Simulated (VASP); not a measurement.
Set up this calculation in VASP 6.6.1, as the native input.

```
Task                   : single point
Functional             : PBE
Potentials or basis    : VASP PAW PBE potentials, release 64 (As)
Cutoff                 : 520 eV
k mesh                 : 9 × 9 × 1
Occupations            : fermi-dirac, width 0.02 eV
Spin                   : no spin polarisation
Dipole correction      : yes
Further INCAR settings : ALGO = Normal; EDIFF = 1e-07; NBANDS = 12
```

The structure of As lies in POSCAR:

```
As
1.0
    4.3820582403      0.0000000000      0.0000000000
   -2.1910291202      3.7949737569      0.0000000000
    0.0000000000      0.0000000000     16.0000000000
As
2
Direct
    0.3333333333      0.6666666667      0.5000000000
    0.6666666667      0.3333333333      0.5000000000
```

One way to write it, as run:

INCAR

```
PREC = Accurate
ENCUT = 520
EDIFF = 1E-7
ISMEAR = -1
SIGMA = 0.02
LREAL = False
LASPH = True
NELM = 100
ALGO = Normal
ISIF = 2
LWAVE = False
LCHARG = True
LDIPOL = True
IDIPOL = 3
DIPOL = 0.5 0.5 0.500
GGA = PE
LELF = True
LVHAR = True
LVACPOTAV = True
NBANDS = 12
```

KPOINTS

```
regular mesh
0
Gamma
  9 9 1
```

Potentials or basis: VASP PAW PBE potentials, release 64 (As).

Run with:

```sh
$ cat potpaw_PBE.64/As/POTCAR > POTCAR
$ mpirun -np 1 vasp_std > vasp.out
```

It gave:

```
Band gap on the k mesh                 : 0.01 eV, indirect (least direct gap 0.57 eV)
Ionisation potential of the upper face : 4.95 eV
```

Wall time 78 s on 1 thread of Intel(R) Xeon(R) Platinum 8259CL CPU @ 2.50GHz (Skylake/Cascade Lake) (shared host), peak memory 0.37 GiB.
